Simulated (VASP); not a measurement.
Here is a VASP 6.6.1 calculation.

Contents of INCAR:

```
PREC = Accurate ; ENCUT = 520
EDIFF = 1E-6 ; ISMEAR = 0
SIGMA = 0.05 ; LREAL = F
LASPH = T ; NELM = 80
ALGO = Normal ; ISIF = 2
LWAVE = F ; LCHARG = F
LDIPOL = T ; IDIPOL = 3
DIPOL = 0.5 0.5 0.374 ; GGA = PE
IVDW = 12 ; NBANDS = 16
```

The input KPOINTS:

```
regular mesh
0
Gamma
  9 9 1
```

POSCAR

```
AlN
1.0
    3.1214342214      0.0000000000      0.0000000000
   -1.5607171107      2.7032413320      0.0000000000
    0.0000000000      0.0000000000     17.5000000000
Al N
2 2
Direct
    0.3333333333      0.6666666667      0.2571428571
    0.6666666667      0.8333333333      0.4914285714
    0.6666666667      0.3333333333      0.2571428571
    0.3333333333      1.1666666667      0.4914285714
```

Potentials or basis: VASP PAW PBE potentials, release 64 (Al, N).

Command:

```sh
$ cat potpaw_PBE.64/Al/POTCAR potpaw_PBE.64/N/POTCAR > POTCAR
$ mpirun -np 1 vasp_std > vasp.out
```

Q: Predict the band gap on the k mesh.

A: 2.44 eV, indirect (least direct gap 3.23 eV).

Q: Predict the dispersion energy per atom.

A: -0.121 eV.

Forces on the atoms (eV/Å):
```
Al  -0.012 -0.007  0.085
Al   0.012  0.007 -0.085
N    0.016  0.009 -0.012
N   -0.016 -0.009  0.012
```

Timing: the PBE+D3(BJ) single point behind this (4 atoms in its input) needed 1.8 min on one MPI rank of AMD EPYC 7R13 (Zen 3). The host was shared with other jobs, which can slow a run.
